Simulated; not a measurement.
The computed numbers are results of PBE, scalar-relativistic (no spin polarisation) in a plane-wave PAW code at 420 eV, 10×10×10 k-mesh, Gaussian smearing of 0.05 eV. The datasets are the program's generated set soft_2.

A compound ZrX has these computed properties.

```
Space group                                           : Pm-3m (No. 221)
Conventional cell                                     : a = 3.270 Å, b = 3.270 Å, c = 3.270 Å, α = 90.00°, β = 90.00°, γ = 90.00°
Volume                                                : 17.49 Å³/atom
Band gap                                              : zero (metallic)
Density of states at the Fermi level                  : 0.24 states/(eV·atom)
Bader charges                                         : Zr 1.42; X -1.42 e
Formation energy from the elements (0 K, uncorrected) : -0.65 eV/atom
Bulk modulus (Birch–Murnaghan)                        : 185 GPa
Pressure derivative B0′                               : 4.2
```

Sites: Zr on 1a, X on 1b.

Question: Which element is X?
A. Rh
B. Tc
C. Ru
D. Mo

Answer: C. X is Ru, so the compound is ZrRu.

The start was a prototype's sites filled with these elements; the Crystallography Open Database holds the compound in this structure.

Time and hardware: 8 of the runs behind this (PBE single point; inputs of 2 atoms) took 1 to 8.4 s of wall time each (median 1.1 s), on 2 threads of Arm Neoverse V1. Launch command: `dft run input.yaml --threads 2 --pin off --max-ram 2662MiB --backend cpu --events-out ev --progress --plain --runs-dir out`. The hosts were shared with other jobs. The program was a development build.
